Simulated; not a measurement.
How the vibrations of HgTe2 change with volume

Theory: DFT PBE, scalar-relativistic, plane waves, PAW. Plane waves to 420 eV; Γ-centred k mesh 10×10×8; Fermi-Dirac smearing of 0.15 eV. No spin polarisation. Phonons by linear response, acoustic sum rule imposed.

The cell, relaxed at this level:
Space group C2/m (No. 12). a = 6.412 Å, b = 6.456 Å, c = 6.126 Å, α = 90.00°, β = 119.11°, γ = 90.00°
```
atom site symmetry x y z
  Hg    2a       2/m  0.0000  0.0000  0.0000
  Te    4i m  0.4855  0.0000  0.2486
```

Its imaginary modes show that this cell, built by swapping an element in a database structure, isn't a minimum of the energy. In a metal, frequencies depend on the k mesh and the smearing, soft modes most. Spin–orbit coupling is left out, which can shift energies with elements as heavy as these.

Cells at 0.98 and 1.02 times the equilibrium volume were relaxed in shape and atoms as far as symmetry leaves them free; γ = −d ln ν / d ln V, modes matched by rank.

(1) Give the optical frequencies at Γ (cm⁻¹) at the three volumes and the mode Grüneisen parameters.

(2) What pressures hold the two strained cells, and what bulk modulus follows?

## Answers

(1)
| 0.98 V | V | 1.02 V | γ | degeneracy |
| --- | --- | --- | --- | --- |
| 39i | 40i | 41i | – | 1 |
| 17i | 21i | 22i | – | 1 |
| 49 | 50 | 51 | -0.85 | 1 |
| 86 | 83 | 80 | 1.60 | 1 |
| 125 | 127 | 128 | -0.62 | 1 |
| 167 | 169 | 170 | -0.31 | 1 |

i marks imaginary modes: the cell is unstable against these displacements at all three volumes, and γ isn't given for them.

(2) 0.22 GPa at 0.98 V and -0.18 GPa at 1.02 V, so B = −dP/d ln V ≈ 10 GPa.

Wall-clock times, where recorded: PBE fixed-volume relaxation (2 runs, 3 atoms), 2.9 to 3.1 min each; PBE phonon run (3 runs), 4.3 to 4.4 min each; PBE cell relaxation (3 atoms), 5.7 min. They ran on 2 threads of Arm Neoverse V1. Launch command: `dft run input.yaml --threads 2 --pin off --max-ram 6144MiB --backend cpu --events-out ev --progress --plain --runs-dir out`. The times give a sense of scale, and aren't a controlled comparison. The hosts were shared, so the times are rough. The program was a development build.
